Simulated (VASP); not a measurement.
# NbC2 (P-6m2) in VASP: notebook

The runs below take NbC2 through relaxation of cell and atoms, with PBE.

Everything below comes from runs of VASP 6.6.1. Logs are shortened: lines on timing, memory, paths and dates and some standing lists are left out, and cuts for length are marked.

## (1) The crystal as given

Symmetry: P-6m2, No. 187, hexagonal system. Conventional cell: a = 3.315 Å, b = 3.315 Å, c = 5.167 Å, α = 90.00°, β = 90.00°, γ = 120.00°. Nb (site symmetry -6m2) has 6 C at 2.65 Å as nearest neighbours. C (site symmetry 3m) is surrounded by 1 C at 1.50 Å.

The cell was built by a generator and needn't be a form met in nature.

## (2) Relaxation of cell and atoms, PBE

Input file INCAR:

```
SYSTEM = NbC2
PREC     = Normal         ! precision mode
ENCUT    = 520            ! plane-wave cutoff, eV
EDIFF    = 1E-4           ! SCF threshold, eV
ISMEAR   = 0              ! smearing method
SIGMA    = 0.15           ! smearing width, eV
LREAL    = .FALSE.        ! projectors in reciprocal space
LASPH    = .TRUE.         ! aspherical terms in the spheres
NELM     = 60             ! most SCF steps
ALGO     = Fast           ! electronic algorithm
ISIF     = 3              ! what is computed and relaxed
LWAVE    = .FALSE.        ! write WAVECAR
LCHARG   = .FALSE.        ! write CHGCAR
GGA      = PE             ! functional
IBRION   = 2              ! ionic algorithm
NSW      = 24             ! ionic steps
EDIFFG   = -0.08          ! ionic threshold
```

Input file KPOINTS:

```
regular mesh
0
G
  7 7 4
  0 0 0
```

Input file POSCAR:

```
NbC2
1.0
    3.3153613400      0.0000000000      0.0000000000
   -1.6576806700      2.8711871400      0.0000000000
    0.0000000000      0.0000000000      5.1671223900
Nb C
1 2
Direct
    0.0000000000      0.0000000000      0.0000000000
    0.3333333300      0.6666666700      0.3548883200
    0.3333333300      0.6666666700      0.6451116800
```

Potentials or basis: VASP PAW PBE potentials, release 64 (Nb_sv, C).

Command:

```console
> cat potpaw_PBE.64/Nb_sv/POTCAR potpaw_PBE.64/C/POTCAR > POTCAR
> mpirun -np 1 vasp_std > vasp.out
```

OUTCAR:

```text
SYSTEM = NbC2
   PREC = Normal
   ENCUT = 520
   EDIFF = 1E-4
   ISMEAR = 0
   LREAL = .FALSE.
   LASPH = .TRUE.
   NELM = 60
   ISIF = 3
   GGA = PE
   IBRION = 2
   NSW = 24
   EDIFFG = -0.08

 ion  position               nearest neighbor table
   1  0.000  0.000  0.000-
   2  0.333  0.667  0.355-   3 1.50
   3  0.333  0.667  0.645-   2 1.50

  LATTYP: Found a hexagonal cell.
 ALAT       =     3.3153613400
 C/A-ratio  =     1.5585397367

  Lattice vectors:

 A1 = (   3.3153613400,   0.0000000000,   0.0000000000)
 A2 = (  -1.6576806700,   2.8711871400,   0.0000000000)
 A3 = (   0.0000000000,   0.0000000000,   5.1671223900)

Analysis of symmetry for initial positions (statically):
=====================================================================
 Subroutine PRICEL returns:
 Original cell was already a primitive cell.

 Routine SETGRP: Setting up the symmetry group for a
 hexagonal supercell.

 Subroutine GETGRP returns: Found 12 space group operations
 (whereof 12 operations were pure point group operations)
 out of a pool of 24 trial point group operations.

The static configuration has the point symmetry D_3h.

Analysis of symmetry for dynamics (positions and initial velocities):
=====================================================================
 Subroutine PRICEL returns:
 Original cell was already a primitive cell.

 Routine SETGRP: Setting up the symmetry group for a
 hexagonal supercell.

 Subroutine GETGRP returns: Found 12 space group operations
 (whereof 12 operations were pure point group operations)
 out of a pool of 24 trial point group operations.

The dynamic configuration has the point symmetry D_3h.

 Subroutine INISYM returns: Found 12 space group operations
 (whereof 12 operations are pure point group operations),
 and found     1 'primitive' translations

----------------------------------------------------------------------------------------

                                     Primitive cell

  volume of cell :      49.1860

  direct lattice vectors                    reciprocal lattice vectors
     3.315361340  0.000000000  0.000000000     0.301626247  0.174143995  0.000000000
    -1.657680670  2.871187140  0.000000000     0.000000000  0.348287991  0.000000000
     0.000000000  0.000000000  5.167122390     0.000000000  0.000000000  0.193531317

  length of vectors
     3.315361340  3.315361337  5.167122390     0.348287990  0.348287991  0.193531317

  position of ions in fractional coordinates (direct lattice)
     0.000000000  0.000000000  0.000000000
     0.333333330  0.666666670  0.354888320
     0.333333330  0.666666670  0.645111680

  ion indices of the primitive-cell ions
   primitive index   ion index
                 1           1
                 2           2
                 3           3

----------------------------------------------------------------------------------------

 KPOINTS: regular mesh

Automatic generation of k-mesh.
 Grid dimensions read from file:
 generate k-points for:    7    7    4

 Generating k-lattice:

  Cartesian coordinates                     Fractional coordinates (reciprocal lattice)
     0.043089464  0.024877714  0.000000000     0.142857143  0.000000000  0.000000000
     0.000000000  0.049755427  0.000000000     0.000000000  0.142857143  0.000000000
     0.000000000  0.000000000  0.048382829     0.000000000  0.000000000  0.250000000

  Length of vectors
     0.049755427  0.049755427  0.048382829

  Shift w.r.t. Gamma in fractional coordinates (k-lattice)
     0.000000000  0.000000000  0.000000000

 Subroutine IBZKPT returns following result:
 ===========================================

 Found     24 irreducible k-points:

[... 34 lines left out ...]
 SYSTEM =  NbC2
   PREC   = normal    normal or accurate (medium, high low for compatibility)
   ISTART =      0    job   : 0-new  1-cont  2-samecut
   ICHARG =      2    charge: 1-file 2-atom 10-const
   ISPIN  =      1    spin polarized calculation?
   LNONCOLLINEAR =      F non collinear calculations
   LSORBIT =      F    spin-orbit coupling
   LASPH  =      T    aspherical Exc in radial PAW
   ENCUT  =  520.0 eV  38.22 Ry    6.18 a.u.   6.16  6.16  9.61*2*pi/ulx,y,z
   NELM   =     60;   NELMIN=  2; NELMDL= -5     # of ELM steps
   EDIFF  = 0.1E-03   stopping-criterion for ELM
   LREAL  =      F    real-space projection
   EDIFFG = -.8E-01   stopping-criterion for IOM
   NSW    =     24    number of steps for IOM
   IBRION =      2    ionic relax: 0-MD 1-quasi-New 2-CG
   NFREE  =      1    steps in history (QN), initial steepest desc. (CG)
   ISIF   =      3    stress and relaxation
   ISYM   =      2    0-nonsym 1-usesym 2-fastsym
   POTIM  = 0.5000    time-step for ionic-motion
   TEBEG  =    0.0;   TEEND  =   0.0 temperature during run
   PSTRESS=    0.0 pullay stress
   NELECT =      21.0000    total number of electrons
   NUPDOWN=      -1.0000    fix difference up-down
   EMIN   =  10.00;   EMAX   =-10.00  energy-range for DOS
   EFERMI =   0.00;   METHOD = LEGACY
   ISMEAR =     0;   SIGMA  =   0.15  broadening in eV -4-tet -1-fermi 0-gaus
   EFERMI_NEDOS =   21; number of points for ismear=-14 and -15
   IALGO  =     68    algorithm
   IMIX   =      4    mixing-type and parameters
     AMIX     =   0.40;   BMIX     =  1.00
     AMIX_MAG =   1.60;   BMIX_MAG =  1.00
  volume/ion in A,a.u.               =      16.40       110.64
  Fermi-wavevector in a.u.,A,eV,Ry     =   1.232729  2.329520 20.675691  1.519620
  Thomas-Fermi vector in A             =   2.367487
   LORBIT       =      0    0 simple, 1 ext, 2 COOP (PROOUT), +10 PAW based schemes
   GGA     = PE    functional components
   LHFCALC =     F    Hartree Fock is set to
   AEXX    =    0.0000 exact exchange contribution
   IVDW    =     0    specifies the selected vdW correction
   LEPSILON=     F    determine dielectric tensor
   LRPA    =     F    only Hartree local field effects (RPA)
 conjugate gradient relaxation of ions
 non-spin polarized calculation
 RMM-DIIS sequential band-by-band and
 Gauss-broadening in eV      SIGMA  =   0.15
  energy-cutoff  :      520.00
  volume of cell :       49.19
 maximum number of plane-waves:      1339
   NGX = 13   NGY = 13   NGZ = 19

--------------------------------------- Ionic step        1  -------------------------------------------

 number of electron      21.0000007 magnetization

 Free energy of the ion-electron system (eV)
  ---------------------------------------------------
  ext. energy  EPLUGINS =         0.00000000
  ---------------------------------------------------
  free energy    TOTEN  =       -23.92057419 eV

  energy without entropy =      -23.88574524  energy(sigma->0) =      -23.90315972

------------------------ aborting loop because EDIFF is reached ----------------------------------------

  FORCE on cell =-STRESS in cart. coord.  units (eV):
  Direction    XX          YY          ZZ          XY          YZ          ZX
  --------------------------------------------------------------------------------------
  -------------------------------------------------------------------------------------
  Total       -7.5111054     -7.5111054    -23.3276943      0.0000000      0.0000000     -0.0000000
  in kB     -244.6658320   -244.6658314   -759.8734659      0.0000000      0.0000000     -0.0000000
  external PRESSURE =    -416.4017098 kB  Pullay stress =       0.0000000 kB
[... 24 lines left out ...]
--------------------------------------- Ionic step        2  -------------------------------------------

 number of electron      21.0000003 magnetization

 E-fermi :  14.3328     XC(G=0): -13.5129

 val. band max:       14.2917589166   @ k =   0.1429   0.0000   0.2500
 cond. band min:      14.3613651409   @ k =   0.2857   0.1429   0.2500
 fundamental gap:      0.0696062243
 Fermi energy:        14.3327697054

 k-point     1 :       0.0000    0.0000    0.0000
  band No.  band energies     occupation
      1     -41.1356      2.00000
      2     -17.6390      2.00000
      3     -16.6058      2.00000
      4     -16.6058      2.00000
      5      -3.9668      2.00000
      6       4.1417      2.00000
      7       4.1417      2.00000
      8       6.1946      2.00000
      9      10.0726      2.00000
     10      13.0309      2.00000
     11      14.9626      0.00000
     12      14.9626      0.00000
     13      15.4579      0.00000
     14      15.4579      0.00000
[... 425 lines left out ...]
--------------------------------------- Ionic step        3  -------------------------------------------

 number of electron      20.9999993 magnetization

------------------------ aborting loop EDIFF was not reached (unconverged)  ----------------------------

  FORCE on cell =-STRESS in cart. coord.  units (eV):
  Direction    XX          YY          ZZ          XY          YZ          ZX
  --------------------------------------------------------------------------------------
  -------------------------------------------------------------------------------------
  Total       -6.3020943     -6.3020943    -24.3616425      0.0000000     -0.0000000      0.0000000
  in kB     -213.1382795   -213.1382791   -823.9163484      0.0000000     -0.0000000      0.0000000
  external PRESSURE =    -416.7309690 kB  Pullay stress =       0.0000000 kB
[... 18 lines left out ...]
  FREE ENERGIE OF THE ION-ELECTRON SYSTEM (eV)
  ---------------------------------------------------
  free  energy   TOTEN  =       -23.4032845032 eV

  energy  without entropy=      -23.3654395689  energy(sigma->0) =      -23.38436204

[... ionic steps 4 to 18 ...]

--------------------------------------- Ionic step       19  -------------------------------------------

 number of electron      21.0000003 magnetization

------------------------ aborting loop because EDIFF is reached ----------------------------------------
[... 69 lines left out ...]
--------------------------------------- Ionic step       21  -------------------------------------------

 number of electron      21.0000003 magnetization

 Free energy of the ion-electron system (eV)
  ---------------------------------------------------
  ext. energy  EPLUGINS =         0.00000000
  ---------------------------------------------------
  free energy    TOTEN  =       -27.46609431 eV

  energy without entropy =      -27.45114583  energy(sigma->0) =      -27.45862007

 E-fermi :   8.6398     XC(G=0): -11.9052

 val. band max:        8.6250720093   @ k =   0.1429   0.0000   0.0000
 cond. band min:       8.6528495886   @ k =   0.2857   0.2857   0.0000
 fundamental gap:      0.0277775793
 Fermi energy:         8.6398384363

 k-point     1 :       0.0000    0.0000    0.0000
  band No.  band energies     occupation
      1     -46.4762      2.00000
      2     -22.7462      2.00000
      3     -22.2036      2.00000
      4     -22.2036      2.00000
      5      -6.6869      2.00000
      6       1.4521      2.00000
      7       3.0773      2.00000
      8       4.9587      2.00000
      9       4.9587      2.00000
     10       8.8393      0.06003
     11       8.9706      0.00182
     12       8.9706      0.00182
     13      11.3627      0.00000
     14      11.3627      0.00000
[... 419 lines left out ...]
  FREE ENERGIE OF THE ION-ELECTRON SYSTEM (eV)
  ---------------------------------------------------
  free  energy   TOTEN  =       -27.4660943095 eV

  energy  without entropy=      -27.4511458253  energy(sigma->0) =      -27.45862007

 reached required accuracy - stopping structural energy minimisation
```

Wall time 3 min (1 thread of Intel Xeon Platinum 8259CL at 2.50GHz (Skylake/Cascade Lake), shared host); peak memory 0.15 GiB.

What came out:

| Quantity | Value |
| --- | --- |
| Free energy | -27.4661 eV |
| Relaxed volume | 11.37 Å³/atom |
| Relaxed cell | a = 3.173 Å, b = 3.173 Å, c = 3.912 Å, α = 90.00°, β = 90.00°, γ = 120.00° |
| Space group after relaxing (to 0.05 Å) | P-6m2 (No. 187) |
| Energy gained by relaxing | 1181.8 meV/atom |
| Ionic steps | 21 |
| Pressure after relaxing | -0.2 GPa |
| Largest force after relaxing | 0.028 eV/Å |
| Band gap on the k mesh | none (metal or under the smearing width) |

Forces in eV/Å, atoms in the order of the input:
```
Nb   0.000  0.000  0.000
C    0.000  0.000 -0.028
C    0.000  0.000  0.028
```

The path:
```tsv
step	energy change (eV)	largest force (eV/Å)	pressure (GPa)	volume (Å³)
1	0.0000	3.9585	-41.64	49.19
2	44.9220	276.4361	521.43	23.76
3	0.5173	4.1779	-41.67	47.37
4	-0.5539	4.2423	-42.04	45.68
5	-2.8353	11.0439	16.25	33.80
6	-2.9743	1.1316	-22.98	38.50
7	-3.2341	1.8596	-12.98	36.70
8	-3.2535	3.1659	-8.19	36.11
9	-3.0410	4.2123	15.89	31.38
10	-3.4461	0.3928	-1.78	34.18
11	-3.4495	2.0860	11.90	32.69
12	-3.4797	0.7462	4.55	33.43
13	-3.5321	0.3662	2.41	33.62
14	-3.5341	0.6275	2.01	33.66
15	-3.5079	0.9606	1.21	34.31
16	-3.5440	0.0568	1.53	33.89
17	-3.5452	0.1088	-0.42	34.22
18	-3.5454	0.0918	-0.45	34.16
19	-3.5454	0.0875	-0.15	34.11
20	-3.5451	0.1689	0.48	34.13
21	-3.5455	0.0281	-0.24	34.12
```

Final structure:
```
Nb C
1.0
     3.17329    0.00000    0.00000
    -1.58665    2.74815    0.00000
     0.00000    0.00000    3.91249
Nb C
1 2
Cartesian
  0.0000 0.0000 0.0000
  0.0000 1.8321 1.2937
  0.0000 1.8321 2.6188
```

Caveat: the volume moved by over 15 % at a fixed basis, so the end points are rough; the relaxation stopped at a loose force limit of 0.08 eV/Å, so its end isn't a converged minimum.

## (3) Relaxation of cell and atoms, PBE

This run uses another cell than the first one, of 14.63 Å³/atom, 0.892 times its volume.

INCAR is that of step 2.

Input file KPOINTS:

```
regular mesh
0
G
  6 6 6
  0 0 0
```

Input file POSCAR:

```
NbC2
1.0
    3.9137644500      0.0000000000      0.0000000000
   -1.9568822200      3.3894194300      0.0000000000
    0.0000000000      0.0000000000      3.3077980300
Nb C
1 2
Direct
    0.0000000000      0.0000000000      0.0000000000
    0.3333333300      0.6666666700      0.5000000000
    0.6666666700      0.3333333300      0.5000000000
```

Potentials or basis: VASP PAW PBE potentials, release 64 (Nb_sv, C).

Command:

```console
> cat potpaw_PBE.64/Nb_sv/POTCAR potpaw_PBE.64/C/POTCAR > POTCAR
> mpirun -np 1 vasp_std > vasp.out
```

OUTCAR:

```text
SYSTEM = NbC2
   PREC = Normal
   ENCUT = 520
   EDIFF = 1E-4
   ISMEAR = 0
   LREAL = .FALSE.
   LASPH = .TRUE.
   NELM = 60
   ISIF = 3
   GGA = PE
   IBRION = 2
   NSW = 24
   EDIFFG = -0.08

 ion  position               nearest neighbor table
   1  0.000  0.000  0.000-
   2  0.333  0.667  0.500-
   3  0.667  0.333  0.500-

  LATTYP: Found a hexagonal cell.
 ALAT       =     3.9137644500
 C/A-ratio  =     0.8451704420

  Lattice vectors:

 A1 = (   3.9137644500,   0.0000000000,   0.0000000000)
 A2 = (  -1.9568822200,   3.3894194300,   0.0000000000)
 A3 = (   0.0000000000,   0.0000000000,   3.3077980300)

Analysis of symmetry for initial positions (statically):
=====================================================================
 Subroutine PRICEL returns:
[... 195 lines left out ...]
      9       4.5850      2.00000
     10       5.3144      2.00000
     11       7.5009      0.00000
     12       7.7697      0.00000
     13       7.7697      0.00000
     14       9.0644      0.00000
[... 649 lines left out ...]
--------------------------------------- Ionic step        8  -------------------------------------------

 number of electron      21.0000002 magnetization

 Free energy of the ion-electron system (eV)
  ---------------------------------------------------
  ext. energy  EPLUGINS =         0.00000000
  ---------------------------------------------------
  free energy    TOTEN  =       -24.93486848 eV

  energy without entropy =      -24.92340577  energy(sigma->0) =      -24.92913712

 E-fermi :  13.3834     XC(G=0): -13.4444

 val. band max:       13.3004597828   @ k =   0.3333   0.3333   0.1667
 cond. band min:      13.4255008320   @ k =   0.3333   0.0000   0.0000
 fundamental gap:      0.1250410492
 Fermi energy:        13.3834330670

 k-point     1 :       0.0000    0.0000    0.0000
  band No.  band energies     occupation
      1     -42.8189      2.00000
      2     -18.6954      2.00000
      3     -18.6829      2.00000
      4     -18.6829      2.00000
      5      -4.2268      2.00000
      6       6.5874      2.00000
      7       6.5874      2.00000
      8       9.0874      2.00000
      9       9.0971      2.00000
     10       9.8979      2.00000
     11      14.5585      0.00000
     12      14.5585      0.00000
     13      14.7547      0.00000
     14      14.7547      0.00000
[... 421 lines left out ...]
  FREE ENERGIE OF THE ION-ELECTRON SYSTEM (eV)
  ---------------------------------------------------
  free  energy   TOTEN  =       -24.9348684824 eV

  energy  without entropy=      -24.9234057660  energy(sigma->0) =      -24.92913712

 reached required accuracy - stopping structural energy minimisation
```

Run time: 64 s. Hardware: 1 thread of Intel Xeon Platinum 8259CL at 2.50GHz (Skylake/Cascade Lake), shared host; peak memory 0.14 GiB.

Results:

```
Free energy                            : -24.9349 eV
Relaxed volume                         : 9.07 Å³/atom
Relaxed cell                           : a = 3.202 Å, b = 3.202 Å, c = 3.064 Å, α = 90.00°, β = 90.00°, γ = 120.00°
Space group after relaxing (to 0.05 Å) : P6/mmm (No. 191)
Energy gained by relaxing              : 1188.5 meV/atom
Ionic steps                            : 8
Pressure after relaxing                : 1.0 GPa
Band gap on the k mesh                 : none (metal or under the smearing width)
```

The path:
| step | energy change (eV) | largest force (eV/Å) | pressure (GPa) | volume (Å³) |
| --- | --- | --- | --- | --- |
| 1 | 0.0000 | 0.0000 | -44.06 | 43.88 |
| 2 | -2.6725 | 0.0000 | 66.90 | 22.93 |
| 3 | -3.4574 | 0.0000 | 0.16 | 27.60 |
| 4 | -3.4585 | 0.0000 | 2.19 | 27.33 |
| 5 | -3.5648 | 0.0000 | 1.13 | 27.23 |
| 6 | -3.5656 | 0.0000 | 1.06 | 27.22 |
| 7 | -3.5647 | 0.0000 | 0.95 | 27.20 |
| 8 | -3.5656 | 0.0000 | 0.99 | 27.21 |

Final structure:
```
Nb C
1.0
     3.20232    0.00000    0.00000
    -1.60116    2.77329    0.00000
     0.00000    0.00000    3.06391
Nb C
1 2
Direct
  0.00000 0.00000 0.00000
  0.33333 0.66667 0.50000
  0.66667 0.33333 0.50000
```

Caveat: the volume moved by over 15 % at a fixed basis, so the end points are rough; the relaxation stopped at a loose force limit of 0.08 eV/Å, so its end isn't a converged minimum.
